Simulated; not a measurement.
Level of theory: DFT PBE, scalar-relativistic, plane waves, PAW. All cells share a 420 eV cutoff and Γ-centred k meshes spaced at most about 0.3 Å⁻¹ (about 0.25 or finer for metals, 2π included). No spin polarisation.

All energies are static (0 K, no zero-point motion).

Compare these two cells of Zr2Al3N5, each relaxed at this level.

A. Space group I4/mmm (No. 139), tetragonal, a = 3.101 Å, c = 21.787 Å. Zr has 6 N at 2.19–2.26 Å, 4 Zr at 3.10 Å and 8 Al at 3.12–3.13 Å; around Al on a site of symmetry 4mm lie 1 N at 1.94 Å, 5 N at 2.13–2.19 Å, 8 Al at 2.96–3.10 Å and 4 Zr at 3.12 Å; Al on a site of symmetry 4/mmm has 4 N at 2.19 Å, 2 N at 2.33 Å, 4 Al at 3.10 Å and 8 Zr at 3.13 Å; around N on a site of symmetry 4mm lie 1 Al at 2.13 Å, 4 Zr at 2.19 Å and 1 Al at 2.33 Å; around N on a second site of symmetry 4mm lie 1 Al at 1.94 Å, 4 Al at 2.19 Å and 1 Zr at 2.26 Å; 1 more site not described.

B. Space group R-3m (No. 166), trigonal, a = 3.017 Å, c = 38.103 Å. Zr is surrounded by 6 N at 2.28 Å, 6 Zr at 3.02 Å and 6 Al at 3.12 Å; Al on a site of symmetry -3m is surrounded by 6 N at 2.07 Å, 6 Al at 3.02 Å and 6 Zr at 3.12 Å; Al on a site of symmetry 3m is surrounded by 6 N at 2.07–2.10 Å, 9 Al at 2.92–3.02 Å and 3 Zr at 3.12 Å; N on a site of symmetry 3m has 3 Al at 2.07 Å and 3 Zr at 2.28 Å; around N on a second site of symmetry 3m lie 3 Al at 2.07 Å and 3 Zr at 2.28 Å; 1 more site not described.

Question: Which form is favoured at zero pressure, and by what margin per atom?

Answer: B is lower, by 126 meV/atom. A has Zr and Al ordered on rock salt sites, space group I4/mmm (No. 139), 10.5 Å³/atom and no gap on its mesh; B has Zr and Al ordered on rock salt sites, space group R-3m (No. 166), 10.0 Å³/atom and no gap. Counting N atoms around Al and Zr (those within 1.25 times the shortest such distance or 1.15 times the sum of covalent radii, 1.27 where that leaves under three; a plus sign parts nearer from farther groups; a slash parts the counts of unlike sites), A has Zr 6, Al 1+5/6 and B has Zr 6, Al 6. The denser one is the lower, and pressure would at first widen the difference. Both come from invented guesses.

Cells relaxed within their symmetry can be saddle points.
